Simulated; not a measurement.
Method: DFT PBE, scalar-relativistic, plane waves, PAW. All cells share a 420 eV cutoff and Γ-centred k meshes spaced at most about 0.3 Å⁻¹ (about 0.25 or finer for metals, 2π included). No spin polarisation in the final relaxations.

These are static total energies at zero pressure.

Two relaxed structures of Ta₃AlN₄:

A.

```xyz
8
Lattice="4.3805 0.0000 0.0000 0.0000 4.3805 0.0000 0.0000 0.0000 4.3805" Properties=species:S:1:pos:R:3 pbc="T T T"
Ta    0.0000    0.0000    2.1902
Ta    2.1902    0.0000    0.0000
Ta    0.0000    2.1902    0.0000
Al    2.1902    2.1902    2.1902
N     2.1902    2.1902    0.0000
N     0.0000    2.1902    2.1902
N     2.1902    0.0000    2.1902
N     0.0000    0.0000    0.0000
```

B.

```xyz
8
Lattice="2.9108 0.0000 0.0000 -1.4554 2.5208 0.0000 0.0000 0.0000 11.2822" Properties=species:S:1:pos:R:3 pbc="T T T"
Ta    0.0000    0.0000    5.6411
Ta    0.0000    0.0000    2.6818
Ta    0.0000    0.0000    8.6004
Al    0.0000    0.0000    0.0000
N     0.0000    1.6805    1.1769
N     0.0000    1.6805    7.0999
N     1.4554    0.8403    4.1823
N     1.4554    0.8403   10.1053
```

Question: Which is lower in energy, and by how much?

Answer: B is lower, by 197 meV/atom. A has Ta and Al ordered on rock salt sites, space group Pm-3m (No. 221), 10.5 Å³/atom and no gap on its mesh; B has space group P-3m1 (No. 164), 10.3 Å³/atom and no gap. In A, around Ta lie 6 N at 2.19 Å, 4 Al at 3.10 Å and 8 Ta at 3.10 Å; around Al lie 6 N at 2.19 Å and 12 Ta at 3.10 Å; N on a site of symmetry 4/mmm is surrounded by 2 Al at 2.19 Å and 4 Ta at 2.19 Å; 1 more site not described. In B, Ta on a site of symmetry -3m has 6 N at 2.23 Å and 8 Ta at 2.91–2.96 Å; Al is surrounded by 6 N at 2.05 Å and 2 Ta at 2.68 Å; around N on its first site lie 3 Al at 2.05 Å and 3 Ta at 2.26 Å; 2 more sites not described. Both come from invented guesses. A third cell relaxed alike, in P-6m2, lies 53 meV/atom below the lower of the two.

Spin–orbit coupling, which can matter for Ta, is left out. Cells relaxed within their symmetry can be saddle points.

Run times: 3 of the runs behind this (PBE cell relaxation; inputs of 8 atoms) needed 22 to 86 s of wall time each, on one thread of Arm Neoverse V1. Launch command: `dft run input.yaml --threads 1 --pin off --max-ram 2560MiB --backend cpu --events-out ev --progress --plain --runs-dir out`. The hosts were shared, and the program was a development build.
